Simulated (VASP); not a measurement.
Here is a VASP 6.6.1 calculation.

The input INCAR:

```
SYSTEM = In
ALGO = Fast
EDIFF = 1E-6
ENCUT = 520
GGA = PE
ISIF = 2
ISMEAR = -1
LASPH = .TRUE.
LCHARG = .FALSE.
LREAL = .FALSE.
LWAVE = .FALSE.
NBANDS = 12
NELM = 100
PREC = Accurate
SIGMA = 0.05
```

The input KPOINTS:

```
k-points
0
G
  15 15 15
  0 0 0
```

Contents of POSCAR:

```
In
1.0
   -1.9071639637      1.9071639637      1.9071639637
    1.9071639637     -1.9071639637      1.9071639637
    1.9071639637      1.9071639637     -1.9071639637
In
1
Direct
    0.0000000000      0.0000000000      0.0000000000
```

Potentials or basis: VASP PAW PBE potentials, release 64 (In_d).

Run with:

```sh
$ cat potpaw_PBE.64/In_d/POTCAR > POTCAR
$ mpirun -np 1 vasp_std > vasp.out
```

Question: What does it give for the band gap on the k mesh?

Answer: None (metal or under the smearing width).

Question: What does it give for the pressure?

Answer: 0.0 GPa.

Run time: the PBE single point behind this took 22 s on one MPI rank of Intel Xeon 6975P-C (Granite Rapids). The host was shared with other jobs, which can slow a run.
